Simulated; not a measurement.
Computed with an electronic-structure code, DFT PBE, scalar-relativistic, plane waves, PAW. Several structures of Si2B3 were relaxed, and the powder pattern of one of them was computed from 10° to 70° in 2θ (λ = 1.5406 Å; lines under 1 % are left out).

Cu Kα1 powder pattern (kinematic, no thermal factors).
| 2θ (°) | relative intensity |
| --- | --- |
| 15.98 | 2 |
| 31.62 | 27 |
| 32.16 | 100 |
| 32.29 | 42 |
| 35.05 | 5 |
| 36.06 | 45 |
| 37.14 | 13 |
| 40.79 | 20 |
| 44.48 | 48 |
| 47.87 | 2 |
| 47.91 | 12 |
| 49.30 | 4 |
| 54.17 | 9 |
| 54.28 | 2 |
| 54.73 | 31 |
| 57.92 | 5 |
| 58.82 | 18 |
| 59.15 | 28 |
| 61.38 | 9 |
| 61.68 | 1 |
| 62.21 | 22 |
| 62.87 | 8 |
| 66.04 | 2 |
| 66.88 | 3 |
| 67.57 | 3 |
| 68.33 | 6 |
| 68.71 | 9 |

Task: Which structure gives it?
1.

Space group Cm (No. 8). a = 6.081 Å, b = 3.137 Å, c = 5.605 Å, α = 90.00°, β = 98.71°, γ = 90.00°
| atom | site | symmetry | x | y | z |
| --- | --- | --- | --- | --- | --- |
| Si | 2a | m | 0.0673 | 0.0000 | 0.3302 |
| Si | 2a | m | 0.3866 | 0.5000 | 0.7880 |
| B | 2a | m | 0.2117 | 0.0000 | 0.9498 |
| B | 2a | m | 0.2583 | 0.5000 | 0.1178 |
| B | 2a | m | 0.2451 | 0.5000 | 0.4391 |

2.

Space group P321 (No. 150). a = 3.474 Å, b = 3.474 Å, c = 4.927 Å, α = 90.00°, β = 90.00°, γ = 120.00°
```csv
atom,site,symmetry,x,y,z
Si,2d,3..,0.3333,0.6667,0.3585
B,3e,.2.,0.3058,0.3058,0.0000
```

3.

Space group P1 (No. 1). a = 3.166 Å, b = 3.324 Å, c = 5.621 Å, α = 97.68°, β = 92.11°, γ = 114.15°
```tsv
atom	site	symmetry	x	y	z
Si	1a	1	0.0333	0.1433	0.3321
Si	1a	1	0.9179	0.7608	0.7882
B	1a	1	0.2449	0.4137	0.9503
B	1a	1	0.7834	0.5150	0.1184
B	1a	1	0.6895	0.5051	0.4360
```

Result: 1. Its strongest line, at 2θ = 32.16°, has d = λ/(2 sin θ) = 2.781 Å and is the (1 1 0) reflection of the conventional Cm cell with a = 6.081 Å, b = 3.137 Å, c = 5.605 Å, β = 98.7°. The others have their strongest lines at 34.9° (2); 31.1° (3).

The cells needn't be stable.
